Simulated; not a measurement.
The calculation used DFT PBE, scalar-relativistic, plane waves, PAW. All cells share a 420 eV cutoff and Γ-centred k meshes spaced at most about 0.3 Å⁻¹ (about 0.25 or finer for metals, 2π included). No spin polarisation.

These are static total energies at zero pressure.

Compare these two cells of Ga2SnAs2, each relaxed at this level.

A.

```
Ga Sn As
1.0
     3.81503    0.00000    0.00000
     0.00000    3.81503    0.00000
     0.00000    0.00000    7.75268
Ga Sn As
2 1 2
Direct
  0.50000 0.50000 0.21202
  0.50000 0.50000 0.78797
  0.00000 0.00000 0.00000
  0.00000 0.50000 0.50000
  0.50000 0.00000 0.50000
```

B.

```
Ga Sn As
1.0
    -2.49411    2.49411    4.41100
     2.49411   -2.49411    4.41100
     2.49411    2.49411   -4.41100
Ga Sn As
2 1 2
Direct
  0.35839 0.35839 0.00000
  0.64161 0.64161 0.00000
  0.00000 0.00000 0.00000
  0.75000 0.25000 0.50000
  0.25000 0.75000 0.50000
```

Question: Which would you expect to be lower, and how large is the difference?

Answer: B is lower, by 88 meV/atom. A has space group P4/mmm (No. 123), 22.6 Å³/atom and no gap on its mesh; B has space group I4/mmm (No. 139), 22.0 Å³/atom and no gap. Counting As atoms around Ga and Sn (those within 1.25 times the shortest such distance or 1.15 times the sum of covalent radii, 1.27 where that leaves under three; the shortest distance is added where it exceeds 1.18 times the sum of covalent radii), A has Ga 4 from 2.9 Å, Sn 8 from 4.3 Å and B has Ga 4, Sn 8 from 3.3 Å. Even the lower one lies +0.07 eV/atom against the reference forms of the elements (uncorrected), so neither is stable at this level. In A, around Ga lie 4 As at 2.94 Å, 4 Sn at 3.16 Å, 1 Ga at 3.29 Å and 4 Ga at 3.82 Å; Sn is surrounded by 8 Ga at 3.16 Å; As is surrounded by 4 As at 2.70 Å and 4 Ga at 2.94 Å. In B, around Ga lie 1 Ga at 2.50 Å, 4 As at 2.67 Å and 1 Sn at 3.16 Å; Sn is surrounded by 2 Ga at 3.16 Å and 8 As at 3.33 Å; around As lie 4 Ga at 2.67 Å and 4 Sn at 3.33 Å. Both come from invented guesses.

Cells relaxed within their symmetry can be saddle points.
